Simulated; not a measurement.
**Si(111) with Cl: bands and core levels**

Aim: core-level components, unfolded bands and work function of Si(111) with Cl.

Main program and level: unnamed code; DFT, PBE, plane-wave PAW, default files, scalar-relativistic.

## Step 1: Starting point

The cell holds 32 atoms: 4 Cl, 24 Si and 4 H. Its edges and angles: a = 7.679 Å, b = 7.679 Å, c = 24.594 Å, α = 90.0°, β = 90.0°, γ = 60.0°. It derives from Si. How the cell was made: terminated face; group: Cl; share of top atoms: 1; rest: H; oxygen in back bonds: 0; lower face: H. Regions: ad, 4 atoms (4 Cl); L1, 4 atoms (4 Si); L2, 4 atoms (4 Si); L3, 4 atoms (4 Si); mid, 4 atoms (4 Si); rest, 12 atoms (8 Si and 4 H). Vacuum lies along c.

## Step 2: Relaxing the atoms

Levels and vacuum steps follow bond lengths, so the atoms are relaxed first. 12 atoms are held to stand for the bulk. A dipole correction cancels the field between unlike faces.

input.yaml

```yaml
crystal:
  lattice:
    - [7.6791796437, 0.0, 0.0]
    - [3.8395898218, 6.6503646517, 0.0]
    - [0.0, 0.0, 24.5937769138]
  atoms:
    - { symbol: Cl, position: [0.0, 0.0, 0.715375153] }
    - { symbol: Cl, position: [0.5, 0.0, 0.715375153] }
    - { symbol: Cl, position: [0.0, 0.5, 0.715375153] }
    - { symbol: Cl, position: [0.5, 0.5, 0.715375153] }
    - { symbol: Si, position: [0.0, 0.0, 0.630800912] }
    - { symbol: Si, position: [0.5, 0.0, 0.630800912] }
    - { symbol: Si, position: [0.0, 0.5, 0.630800912] }
    - { symbol: Si, position: [0.5, 0.5, 0.630800912] }
    - { symbol: Si, position: [0.833333333, 0.333333333, 0.598932973] }
    - { symbol: Si, position: [0.333333333, 0.333333333, 0.598932973] }
    - { symbol: Si, position: [0.833333333, 0.833333333, 0.598932973] }
    - { symbol: Si, position: [0.333333333, 0.833333333, 0.598932973] }
    - { symbol: Si, position: [0.833333333, 0.333333333, 0.503329155] }
    - { symbol: Si, position: [0.333333333, 0.333333333, 0.503329155] }
    - { symbol: Si, position: [0.833333333, 0.833333333, 0.503329155] }
    - { symbol: Si, position: [0.333333333, 0.833333333, 0.503329155] }
    - { symbol: Si, position: [0.166666667, 0.166666667, 0.471461216] }
    - { symbol: Si, position: [0.666666667, 0.166666667, 0.471461216] }
    - { symbol: Si, position: [0.166666667, 0.666666667, 0.471461216] }
    - { symbol: Si, position: [0.666666667, 0.666666667, 0.471461216] }
    - { symbol: Si, position: [0.166666667, 0.166666667, 0.375857398] }
    - { symbol: Si, position: [0.666666667, 0.166666667, 0.375857398] }
    - { symbol: Si, position: [0.166666667, 0.666666667, 0.375857398] }
    - { symbol: Si, position: [0.666666667, 0.666666667, 0.375857398] }
    - { symbol: Si, position: [0.0, 0.0, 0.343989458] }
    - { symbol: Si, position: [0.5, 0.0, 0.343989458] }
    - { symbol: Si, position: [0.0, 0.5, 0.343989458] }
    - { symbol: Si, position: [0.5, 0.5, 0.343989458] }
    - { symbol: H, position: [0.0, 0.0, 0.284624847] }
    - { symbol: H, position: [0.5, 0.0, 0.284624847] }
    - { symbol: H, position: [0.0, 0.5, 0.284624847] }
    - { symbol: H, position: [0.5, 0.5, 0.284624847] }
kpoints:
  mp_grid: { grid: [3, 3, 1] }
scf:
  occupations: { method: fermi_dirac, width: 0.02 }
  n_extra_bands: 23
hamiltonian:
  xc: pbe
  pseudopotentials: { kind: paw }
output:
  forces: true
  write_potential: true
  volumetric_format: []
efield:
  axis: 3
  dipole_correction: true
relax:
  f_tol: 0.03
  max_steps: 70
  constraints: [{ sites: [20, 21, 22, 23, 24, 25, 26, 27, 28, 29, 30, 31] }]
```

On the command line:

```
> dft run input.yaml --threads 4 --pin off --max-ram 8192MiB --backend cpu --events-out ev --progress --plain --runs-dir out
```

Numbers of over 12 decimals in the logs are rounded to 6 here.

The log of the run:

```text
scf.n_extra_bands = 23 over 64 filled bands (N_el = 128.0): the run solves 87 bands
Engine: dft, x86_64-unknown-linux-gnu
Pseudopotentials: kind: paw
Pseudopotential: Cl, paw, valence charge 7, recommended cutoff 420 eV (normal), Cl.paw
Pseudopotential: Si, paw, valence charge 4, recommended cutoff 420 eV (normal), Si.paw
Pseudopotential: H, paw, valence charge 1, recommended cutoff 420 eV (normal), H.paw
Functional definition: PBE
  parameter kappa = 0.804
  parameter beta = 0.066725
  exchange = pbe_x(kappa = kappa, mu = beta*pi^2/3)
  correlation = pbe_c(beta = beta)
Crystal: 32 atoms, lattice volume = 1255.988 Å³
Basis set: ecut = 420 eV, 24521 PW (Γ), exchange–correlation on 108×108×360 points (8 copies of the dense FFT grid, shifted against one another)
Bands: 87, of which v1, the nominal top of the filled ones, is band 64 counted from 1 (63 counted from 0)
Symmetry: 24 space group operations
Space group: P3m1 (ITA 156), of the structure as read, at distance tolerance 1.1e-4 Å
k-points: 3 of 9 (time reversal used)
Non-local potential: Cl, projectors of the file, l = 0: 2, l = 1: 2, l = 2: 2
Non-local potential: Si, projectors of the file, l = 0: 2, l = 1: 2, l = 2: 2
Non-local potential: H, projectors of the file, l = 0: 2, l = 1: 1
PAW form: soft (Blöchl's): semilocal exchange-correlation on the pseudo side does not see the compensation charge
PAW one-centre angular grid: Cl, 110 points (default); XC on 64 Gauss nodes
PAW one-centre angular grid: Si, 110 points (default); XC on 64 Gauss nodes
PAW one-centre angular grid: H, 110 points (default); XC on 64 Gauss nodes
Initial density: superposition of atomic densities (neutral atoms: chi_scale 0, normalization atom), corrected by the library's trained network
Initial wavefunctions: pseudopotential atomic-orbital guess
Functional: x = pbe(κ = 0.804, μ = 0.219515), c = pbe(β = 0.066725)
SCF iter   1: F=—  HF=-19645.802722 eV  |F-HF|=—  |Δ(HF+E_count)|=         —  Δρ=1.78e-3  dr2=3.99e-1  ethr=1.77e-3  p=-0.452 e·Å  D=-6.52e-2 V/Å  ΔV_dip=1.60 eV  dr2_dipole=5.87e-2  V_vac-E_F(+/−)=5.24/3.63 eV  ⟨swp⟩=9.0  Hψ=1498  notcnv=0  defer=7
efield: sawtooth ramp at fractional position 0.9500 (placed from the atoms, in the widest stretch of the axis that holds none; the zero of the levels goes with the place), width 0.1000; the density the first Hamiltonian is built on has a dipole p = -0.452 e·Å; the dipole correction subtracts the counter field D = -6.52e-2 V/Å, which shifts the + side's vacuum level by +1.60 eV against the − side's; the planar-averaged density in the ramp window peaks in size at 1.5e-5 e/Å³
preconditioner: auto → Resta (q_TF=auto, 1.865 Å⁻¹)  ε∞=3.0  [insulator: Δε(μ)=0.999 eV  Ē_g=8.283 eV  σ=0.020 eV  W_gap=1.00  n_scr=134 (ndim 8)  ℏωp=11.9 eV  f_vac=0.473  D(μ)=0.00/eV (n_scr^D=0)  ε∞_Penn≈3.0  vacuum switching on, ρ_ref=5.0e-3 e/Å³]
SCF iter   2: F=—  HF=-19645.749384 eV  |F-HF|=—  |Δ(HF+E_count)|=   5.33e-2  Δρ=8.04e-4  dr2=5.45e-2  ethr=3.12e-4  p=-0.299 e·Å  D=-4.31e-2 V/Å  ΔV_dip=1.06 eV  dr2_dipole=1.87e-2  V_vac-E_F(+/−)=5.24/4.18 eV  ⟨swp⟩=3.3  Hψ=382  notcnv=0  defer=40
SCF iter   3: F=—  HF=-19645.743457 eV  |F-HF|=—  |Δ(HF+E_count)|=   5.93e-3  Δρ=4.27e-4  dr2=3.98e-3  ethr=4.25e-5  p=-0.360 e·Å  D=-5.19e-2 V/Å  ΔV_dip=1.28 eV  dr2_dipole=1.37e-3  V_vac-E_F(+/−)=5.32/4.04 eV  ⟨swp⟩=3.3  Hψ=344  notcnv=0  defer=40
SCF iter   4: F=—  HF=-19645.743897 eV  |F-HF|=—  |Δ(HF+E_count)|=   4.40e-4  Δρ=2.21e-4  dr2=1.12e-3  ethr=3.11e-6  p=-0.341 e·Å  D=-4.91e-2 V/Å  ΔV_dip=1.21 eV  dr2_dipole=2.22e-5  V_vac-E_F(+/−)=5.29/4.08 eV  ⟨swp⟩=2.3  Hψ=470  notcnv=0  defer=40
SCF iter   5: F=—  HF=-19645.744397 eV  |F-HF|=—  |Δ(HF+E_count)|=   5.01e-4  Δρ=5.19e-5  dr2=5.89e-5  ethr=8.75e-7  p=-0.339 e·Å  D=-4.89e-2 V/Å  ΔV_dip=1.20 eV  dr2_dipole=9.76e-6  V_vac-E_F(+/−)=5.30/4.09 eV  ⟨swp⟩=2.3  Hψ=383  notcnv=0  defer=40
SCF iter   6: F=-19645.744437 eV  HF=-19645.744433 eV  |F-HF|=3.85e-6  |Δ(HF+E_count)|=   3.58e-5  Δρ=2.12e-5  dr2=8.81e-6  ethr=1.76e-8  p=-0.337 e·Å  D=-4.85e-2 V/Å  ΔV_dip=1.19 eV  dr2_dipole=5.26e-8  V_vac-E_F(+/−)=5.29/4.10 eV  ⟨swp⟩=12.0  Hψ=2568  notcnv=0
SCF 1 converged in 6 iterations: F = -19645.744437 eV  dr2 = 8.81e-6
  greatest PAW one-centre occupation: 0.911 electrons in one spin orbital (limit 2), on the Cl atom at site 3 (counted from 0), in its partial waves of l = 0
relax step   1: F+E_penalty+E_count = -19645.74443696 eV  Δ(F+E_penalty+E_count) = +0.000e0 eV  max|allowed force component| = 1.625e-1 eV/Å  Δτ_max = 0.0000 Å  (6 SCF iters, dr2 threshold 2.25e-5 eV, accepted)
Initial density: handed on by an earlier stage of this run
Initial wavefunctions: those handed on with the density
iter 1 solved again at ethr=2.31e-5 eV; its pass at ethr=3.10e-3 eV (dr2=2.96e-2 eV) is discarded
SCF iter   1: F=—  HF=-19645.761044 eV  |F-HF|=—  |Δ(HF+E_count)|=         —  Δρ=1.92e-3  dr2=3.45e-2  ethr=2.31e-5  p=-0.337 e·Å  D=-4.85e-2 V/Å  ΔV_dip=1.19 eV  dr2_dipole=5.75e-4  V_vac-E_F(+/−)=5.26/4.07 eV  ⟨swp⟩=2.7  Hψ=862  notcnv=0  defer=38
efield: sawtooth ramp at fractional position 0.9500 (handed on by an earlier solve), width 0.1000; the density the first Hamiltonian is built on has a dipole p = -0.337 e·Å; the dipole correction subtracts the counter field D = -4.85e-2 V/Å, which shifts the + side's vacuum level by +1.19 eV against the − side's; the planar-averaged density in the ramp window peaks in size at 1.2e-6 e/Å³
preconditioner: auto → Resta (q_TF=auto, 1.865 Å⁻¹)  ε∞=3.0  [insulator: Δε(μ)=1.025 eV  Ē_g=8.286 eV  σ=0.020 eV  W_gap=1.00  n_scr=134 (ndim 8)  ℏωp=11.9 eV  f_vac=0.470  D(μ)=0.00/eV (n_scr^D=0)  ε∞_Penn≈3.0  vacuum switching on, ρ_ref=5.0e-3 e/Å³]
SCF iter   2: F=—  HF=-19645.757131 eV  |F-HF|=—  |Δ(HF+E_count)|=   3.91e-3  Δρ=9.15e-4  dr2=8.69e-3  ethr=2.31e-5  p=-0.351 e·Å  D=-5.05e-2 V/Å  ΔV_dip=1.24 eV  dr2_dipole=1.16e-3  V_vac-E_F(+/−)=5.30/4.06 eV  ⟨swp⟩=2.7  Hψ=366  notcnv=0  defer=38
SCF iter   3: F=—  HF=-19645.756602 eV  |F-HF|=—  |Δ(HF+E_count)|=   5.29e-4  Δρ=4.63e-4  dr2=3.99e-3  ethr=6.79e-6  p=-0.320 e·Å  D=-4.61e-2 V/Å  ΔV_dip=1.13 eV  dr2_dipole=1.21e-3  V_vac-E_F(+/−)=5.22/4.09 eV  ⟨swp⟩=2.3  Hψ=337  notcnv=0  defer=38
SCF iter   4: F=—  HF=-19645.756303 eV  |F-HF|=—  |Δ(HF+E_count)|=   2.99e-4  Δρ=8.05e-5  dr2=6.73e-4  ethr=3.12e-6  p=-0.334 e·Å  D=-4.81e-2 V/Å  ΔV_dip=1.18 eV  dr2_dipole=1.51e-4  V_vac-E_F(+/−)=5.23/4.05 eV  ⟨swp⟩=2.0  Hψ=279  notcnv=0  defer=38
[...]
SCF iter   2: F=—  HF=-19645.756343 eV  |F-HF|=—  |Δ(HF+E_count)|=   3.99e-4  Δρ=3.15e-5  dr2=1.37e-5  ethr=6.79e-8  p=-0.329 e·Å  D=-4.74e-2 V/Å  ΔV_dip=1.17 eV  dr2_dipole=1.19e-9  V_vac-E_F(+/−)=5.24/4.07 eV  ⟨swp⟩=2.0  Hψ=339  notcnv=0  defer=38
SCF iter   3: F=—  HF=-19645.756341 eV  |F-HF|=—  |Δ(HF+E_count)|=   2.02e-6  Δρ=1.54e-5  dr2=3.24e-6  ethr=1.07e-8  p=-0.329 e·Å  D=-4.74e-2 V/Å  ΔV_dip=1.17 eV  dr2_dipole=1.64e-8  V_vac-E_F(+/−)=5.24/4.07 eV  ⟨swp⟩=2.0  Hψ=324  notcnv=0  defer=38
SCF iter   4: F=—  HF=-19645.756341 eV  |F-HF|=—  |Δ(HF+E_count)|=   2.84e-7  Δρ=2.75e-6  dr2=3.95e-7  ethr=2.53e-9  p=-0.329 e·Å  D=-4.74e-2 V/Å  ΔV_dip=1.17 eV  dr2_dipole=8.48e-8  V_vac-E_F(+/−)=5.24/4.07 eV  ⟨swp⟩=2.3  Hψ=388  notcnv=0  defer=38
SCF iter   5: F=-19645.756340 eV  HF=-19645.756341 eV  |F-HF|=8.62e-8  |Δ(HF+E_count)|=   3.77e-8  Δρ=1.06e-6  dr2=7.22e-8  ethr=7.81e-11  p=-0.329 e·Å  D=-4.74e-2 V/Å  ΔV_dip=1.17 eV  dr2_dipole=3.39e-8  V_vac-E_F(+/−)=5.24/4.07 eV  ⟨swp⟩=10.0  Hψ=1865  notcnv=0
SCF 3 converged in 5 iterations: F = -19645.756340 eV  dr2 = 7.22e-8
relax step   3: F+E_penalty+E_count = -19645.75634050 eV  Δ(F+E_penalty+E_count) = -4.974e-4 eV  max|allowed force component| = 1.060e-2 eV/Å  Δτ_max = 0.0026 Å  (5 SCF iters, accepted)
NSCF: frozen V_eff on 3 k-points
the band table was solved once a step of the walk had ended and its energy, with any forces and stress, was formed, with the checks that follow a solve (1804 applications of the Hamiltonian). They found nothing against the state; the energy, forces and stress were not computed again (output.eigenvalues in the input reference)
WARN: The output density's exchange-correlation potential varies sharply where the density is thin. Do not read a vacuum level from v_tot or v_xc, or from such a field of the output density. On a cell that repeats whose density bears no net charge and no dipole along the vacuum's axis use v_es (v_loc + v_h of the components); under efield.dipole_correction with no amplitude use v_es + v_field, which holds any externa [...]
SCF converged after 5 iterations
Free energy (F): -19645.756340 eV
Harris-Foulkes:  -19645.756341 eV  (|F-HF|=8.62e-8)
Internal energy: -19645.756340 eV  (E = F + TS)
E sigma→0 (E₀):  -19645.756340 eV
Fermi energy:    0.397547 eV
Dipole field:    D = -0.047314 V/Å  (p = -0.328405 e·Å, saw-weighted, corrected)
Work function:   Φ+ = 5.2371 eV   Φ− = 4.0734 eV
Levels:          The Fermi level and band energies are counted from a zero that moves with the ramp; work functions are not
--- Per-component energies (eV) ---
  E_band       = -708.414898
  E_kinetic    = 1668.661510
  E_local      = -33405.322569  (includes V_loc(G=0)·N_el)
  E_nonlocal   = 743.100490
  E_hartree    = 15991.728413
  E_xc         = -1786.837965
  E_vxc        = -1653.113874  (∫ρ·V_xc dr)
  E_paw        = -14946.614510  (= ΣΔE_a)
  E_vpaw       = -49.961224  (= ΣTr[D̂ρ^β])
  E_aug_tail   = -0.004541  (compensation charges beyond the density's cutoff)
  E_efield     = 0.007769  (sawtooth field / dipole correction)
  E_vefield    = 4.749780  (∫n·V_field dr)
  E_ewald      = 12089.525062
  E_smearing   = -0.000000  (= −TS)
  E_closure    = -0.000000  (closes the sum)
  Σ components = -19645.756340   (vs F -19645.756340, Δ=0.00e0)
--- Forces (eV/Å), atoms counted from 1 ---
  atom   1  Cl     0.00000000    -0.00000000     0.00025640
  atom   2  Cl     0.00000000     0.00000000     0.00025640
  atom   3  Cl     0.00000000     0.00000000     0.00025640
  atom   4  Cl     0.00000000     0.00000000     0.00025640
  atom   5  Si    -0.00000000    -0.00000000    -0.00101882
  atom   6  Si    -0.00000000     0.00000000    -0.00101882
  atom   7  Si    -0.00000000     0.00000000    -0.00101882
  atom   8  Si    -0.00000000     0.00000000    -0.00101882
  atom   9  Si     0.00000000     0.00000000     0.00647232
  atom  10  Si     0.00000000    -0.00000000     0.00647232
  atom  11  Si     0.00000000    -0.00000000     0.00647232
  atom  12  Si     0.00000000    -0.00000000     0.00647232
  atom  13  Si    -0.00000000     0.00000000    -0.01060444
  atom  14  Si    -0.00000000     0.00000000    -0.01060444
  atom  15  Si    -0.00000000     0.00000000    -0.01060444
  atom  16  Si    -0.00000000    -0.00000000    -0.01060444
  atom  17  Si     0.00000000     0.00000000     0.00921355
  atom  18  Si     0.00000000     0.00000000     0.00921355
  atom  19  Si     0.00000000     0.00000000     0.00921355
  atom  20  Si     0.00000000    -0.00000000     0.00921355
  atom  21  Si    -0.00000000     0.00000000    -0.08070245
  atom  22  Si    -0.00000000     0.00000000    -0.08070245
  atom  23  Si    -0.00000000    -0.00000000    -0.08070245
  atom  24  Si    -0.00000000     0.00000000    -0.08070245
  atom  25  Si     0.00000000    -0.00000000     0.85117974
  atom  26  Si     0.00000000    -0.00000000     0.85117974
  atom  27  Si     0.00000000    -0.00000000     0.85117974
  atom  28  Si     0.00000000    -0.00000000     0.85117974
  atom  29  H     -0.00000000     0.00000000    -0.77484874
  atom  30  H     -0.00000000    -0.00000000    -0.77484874
  atom  31  H     -0.00000000     0.00000000    -0.77484874
  atom  32  H     -0.00000000    -0.00000000    -0.77484874
  max |Σ_I F_I| component: 2.10e-4 eV/Å
--- Band table (eV) ---
  k-point 0: bands = [... 60 lower, -0.5444, -0.5444, -0.1106, -0.1106, 0.9139, 0.9139, 0.9139, 1.4582, ... 19 higher]
  k-point 1: bands = [... 60 lower, -1.3954, -1.0526, -1.0035, -0.4828, 1.0545, 1.6502, 1.7614, 1.7614, ... 19 higher]
  k-point 2: bands = [... 60 lower, -1.7330, -1.3455, -1.3455, -1.3455, 1.9024, 2.2386, 2.2386, 2.2386, ... 19 higher]
--- Relaxed structure (3 steps of the walk, 3 accepted, 0 SCFs on fresh bases) ---
  F+E_penalty+E_count = -19645.75634050 eV   max|allowed force component| = 1.060e-2 eV/Å
  atoms:
    - { symbol: Cl, position: [3.1343229742387935e-19, 0, 0.716697] }
    - { symbol: Cl, position: [0.500000, 0, 0.716697] }
    - { symbol: Cl, position: [-2.7755575615628914e-17, 0.500000, 0.716697] }
    - { symbol: Cl, position: [0.500000, 0.500000, 0.716697] }
    - { symbol: Si, position: [3.6281170103936304e-19, 0, 0.632331] }
    - { symbol: Si, position: [0.500000, 0, 0.632331] }
    - { symbol: Si, position: [-2.7755575615628914e-17, 0.500000, 0.632331] }
    - { symbol: Si, position: [0.500000, 0.500000, 0.632331] }
    - { symbol: Si, position: [0.833333, 0.333333, 0.600568] }
    - { symbol: Si, position: [0.333333, 0.333333, 0.600568] }
    - { symbol: Si, position: [0.833333, 0.833333, 0.600568] }
    - { symbol: Si, position: [0.333333, 0.833333, 0.600568] }
    - { symbol: Si, position: [0.833333, 0.333333, 0.504345] }
    - { symbol: Si, position: [0.333333, 0.333333, 0.504345] }
    - { symbol: Si, position: [0.833333, 0.833333, 0.504345] }
    - { symbol: Si, position: [0.333333, 0.833333, 0.504345] }
    - { symbol: Si, position: [0.166667, 0.166667, 0.471816] }
    - { symbol: Si, position: [0.666667, 0.166667, 0.471816] }
    - { symbol: Si, position: [0.166667, 0.666667, 0.471816] }
    - { symbol: Si, position: [0.666667, 0.666667, 0.471816] }
    - { symbol: Si, position: [0.166667, 0.166667, 0.375857] }
    - { symbol: Si, position: [0.666667, 0.166667, 0.375857] }
    - { symbol: Si, position: [0.166667, 0.666667, 0.375857] }
    - { symbol: Si, position: [0.666667, 0.666667, 0.375857] }
    - { symbol: Si, position: [0.0, 0.0, 0.343989] }
    - { symbol: Si, position: [0.500000, 0, 0.343989] }
    - { symbol: Si, position: [-2.7755575615628914e-17, 0.500000, 0.343989] }
    - { symbol: Si, position: [0.500000, 0.500000, 0.343989] }
    - { symbol: H, position: [0.0, 0.0, 0.284625] }
    - { symbol: H, position: [0.500000, 0, 0.284625] }
    - { symbol: H, position: [-2.7755575615628914e-17, 0.500000, 0.284625] }
    - { symbol: H, position: [0.500000, 0.500000, 0.284625] }
```

Run time: 21 s. Hardware: 4 threads of Intel Xeon at 2.80GHz (Skylake/Cascade Lake), shared host; peak memory 1.9 GiB.

Step by step:

```csv
step,energy less that of the first step (eV),largest force component (eV/Å)
1,0.0000,0.1625
2,-0.0114,0.0564
3,-0.0119,0.0106
```

Forces are held to the 24 operations that the run works with; a distortion that breaks them can't arise in this run.

The atoms that moved most (Å):

```csv
atom,dx,dy,dz,length
Si12,0.000,0.000,0.040,0.040
Si11,0.000,0.000,0.040,0.040
Si10,0.000,0.000,0.040,0.040
Si9,0.000,0.000,0.040,0.040
Si8,0.000,0.000,0.038,0.038
Si7,0.000,0.000,0.038,0.038
Si6,0.000,0.000,0.038,0.038
Si5,0.000,0.000,0.038,0.038
```

This step gave:

| Quantity | Value |
| --- | --- |
| free energy | -19645.7563 eV |
| Fermi energy | 0.3975 eV |
| symmetry operations | 24 |
| gap on the k-mesh | 1.024 eV |
| ionisation potential, upper face | 5.747 eV |
| upper vacuum level less the lowest empty level (Kohn–Sham affinity) | 4.722 eV |
| ionisation potential, lower face | 4.580 eV |

The relaxation ends 0.4 meV an atom lower, with a largest force component of 0.011 eV/Å on the free atoms.

[end of part 1 of 4]

[Logs are printed without paths, hosts, clocks, repeated set-up lines and the standing remarks that a program may print on its own settings, such as how far it seeks lower states.]

[Hosts, paths, dates, database ids (printed as entryN), source tags and the programs' standing remarks are cut or masked in the printed files.]

[Maps of the electrostatic potential energy from the program leave out the sawtooth potential of an applied field or a dipole correction, so their vacuum need not be flat; work functions include it.]
